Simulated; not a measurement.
Method: DFT PBE, scalar-relativistic, plane waves, PAW. All cells share a 420 eV cutoff and Γ-centred k meshes spaced about 0.3 Å⁻¹ or finer (0.25 for metals, 2π included). Collinear spin where magnetic atoms keep a moment.

All energies are static (0 K, no zero-point motion).

Two relaxed structures of Ca2Zr2Sn3Te2:

A. (no moments)

```cif
data_structure
_symmetry_space_group_name_H-M 'P6mm'
_symmetry_Int_Tables_number 183
_cell_length_a 5.3493
_cell_length_b 5.3493
_cell_length_c 10.2467
_cell_angle_alpha 90.000
_cell_angle_beta 90.000
_cell_angle_gamma 120.000
_cell_volume 253.93
loop_
_atom_site_label
_atom_site_type_symbol
_atom_site_symmetry_multiplicity
_atom_site_Wyckoff_symbol
_atom_site_fract_x
_atom_site_fract_y
_atom_site_fract_z
_atom_site_occupancy
Ca1 Ca 1 a 0.00000 0.00000 0.99464 1
Ca2 Ca 1 a 0.00000 0.00000 0.64027 1
Zr1 Zr 2 b 0.33333 0.66667 0.42295 1
Sn1 Sn 2 b 0.33333 0.66667 0.74958 1
Sn2 Sn 1 a 0.00000 0.00000 0.35004 1
Te1 Te 2 b 0.33333 0.66667 0.12749 1
```

B. (no moments)

```cif
data_structure
_symmetry_space_group_name_H-M 'R-3m:H'
_symmetry_Int_Tables_number 166
_cell_length_a 6.3265
_cell_length_b 6.3265
_cell_length_c 24.1547
_cell_angle_alpha 90.000
_cell_angle_beta 90.000
_cell_angle_gamma 120.000
_cell_volume 837.26
loop_
_atom_site_label
_atom_site_type_symbol
_atom_site_symmetry_multiplicity
_atom_site_Wyckoff_symbol
_atom_site_fract_x
_atom_site_fract_y
_atom_site_fract_z
_atom_site_occupancy
Ca1 Ca 3 b 0.66667 0.33333 0.83333 1
Ca2 Ca 3 a 0.00000 0.00000 0.00000 1
Zr1 Zr 6 c 0.33333 0.66667 0.92416 1
Sn1 Sn 9 d 0.16667 0.33333 0.83333 1
Te1 Te 6 c 0.66667 0.33333 0.95871 1
```

Problem. Which form is favoured at zero pressure, and by what margin per atom?

Solution. B is lower, by 108 meV/atom. A has space group P6mm (No. 183), 28.2 Å³/atom and no gap on its mesh; B has space group R-3m (No. 166), 31.0 Å³/atom and no gap. Counting Ca, Sn or Zr atoms around Te (for each partner element, those within 1.25 times its shortest distance or 1.15 times the sum of covalent radii, where it is the nearest in units of that sum or under 1.3), A has Te 4 and B has Te 2. The lower one is the more open, so pressure narrows the difference. In A, around Ca on its first site lie 6 Te at 3.38 Å, 1 Ca at 3.63 Å, 1 Sn at 3.64 Å and 6 Sn at 3.98 Å; Zr has 1 Te at 3.03 Å, 3 Zr at 3.09 Å, 4 Sn at 3.18–3.35 Å and 3 Ca at 3.81 Å; Sn on a site of symmetry 3m has 3 Sn at 3.09 Å, 3 Ca at 3.29 Å, 1 Zr at 3.35 Å, 1 Te at 3.87 Å and 3 Ca at 3.98 Å; around Te lie 1 Zr at 3.03 Å, 3 Te at 3.09 Å, 3 Ca at 3.38 Å and 4 Sn at 3.84–3.87 Å; 2 more sites not described. In B, Ca on its first site has 2 Te at 3.03 Å and 6 Sn at 3.16 Å; Zr is surrounded by 1 Te at 2.83 Å, 3 Sn at 2.85 Å, 3 Te at 3.75 Å and 6 Ca at 4.09–4.26 Å; around Sn lie 2 Zr at 2.85 Å, 4 Sn at 3.16 Å and 2 Ca at 3.16 Å; around Te lie 1 Zr at 2.83 Å, 1 Ca at 3.03 Å, 3 Zr at 3.75 Å and 3 Ca at 3.79 Å; 1 more site not described. Both come from trial cells of a structure search.

Spin–orbit coupling, which can matter for Te, is left out. Trial moments fell under 0.15 μB along the way in P6mm and R-3m; another start might hold them. Cells relaxed within their symmetry can be saddle points.

Wall time of the runs with 9 atoms in the input, where recorded: PBE single point (2 runs), 31 s to 2.1 min each; PBE cell relaxation (2 runs), 4.6 to 10 min each. They ran on one thread of Arm Neoverse V1. Launch command: `dft run input.yaml --threads 1 --pin off --max-ram 2560MiB --backend cpu --events-out ev --progress --plain --runs-dir out`. This isn't a like-for-like benchmark. The hosts were shared, and the program was a development build.
